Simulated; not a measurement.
The elements of this relaxed trial crystal are hidden behind letters.

```
lattice vectors (Å)
  -1.2158    2.1010    3.5137
   1.2158   -2.1010    3.5137
   1.2158    2.1010   -3.5137
fractional positions
X 0.3174 0.8174 0.5000
X 0.6826 0.1826 0.5000
Z 0.0000 0.0000 0.0000
```

Method: DFT PBE, scalar-relativistic, plane waves, PAW. The final run on the 3-atom cell used 420 eV, a Γ-centred 22×22×22 mesh, 0.10 eV smearing and collinear spin.

| Quantity | Value |
| --- | --- |
| Space group | Immm (No. 71) |
| Conventional cell | a = 2.432 Å, b = 4.202 Å, c = 7.027 Å |
| Volume per atom | 11.97 Å³ |
| Density | 7.88 g/cm³ |
| Formation energy | +0.22 eV/atom |
| Gap on the 22×22×22 mesh of the 3-atom cell | 0 eV (a metal) |
| Net moment per atom | 1.95 μB |

Energies are uncorrected and count from the elements' standard states at the same level.

Q: X is a d-block element of period 4 and Z is a d-block element of period 4. Which elements are they?

A: X = Fe, Z = Ni, so the formula is Fe2Ni. Density times volume gives a mean mass of 7.88 × 11.97/1.6605 = 56.8 u per atom, and this set has 56.8 u. Fe is surrounded by 7 Fe at 2.43–2.61 Å and 4 Ni at 2.46–2.54 Å; around Ni lie 2 Ni at 2.43 Å and 8 Fe at 2.46–2.54 Å. Other sets within the hints have nearly the same mass, so mass alone doesn't settle it; this one was computed.

The magnetic state reached may not be the lowest. A structure relaxed within its symmetry needn't be a true minimum.

Wall-clock times with 3 atoms in the input, where recorded: PBE single point, 5.4 s; PBE cell relaxation (2 runs), 89 s to 7.9 min each. They ran on 4 threads of Intel Xeon at 2.7 GHz. Launch command: `dft run input.yaml --threads 4 --pin off --max-ram 8192MiB --backend cpu --events-out ev --progress --plain --runs-dir out`. This isn't a like-for-like benchmark. The hosts were shared, and the program was a development build.
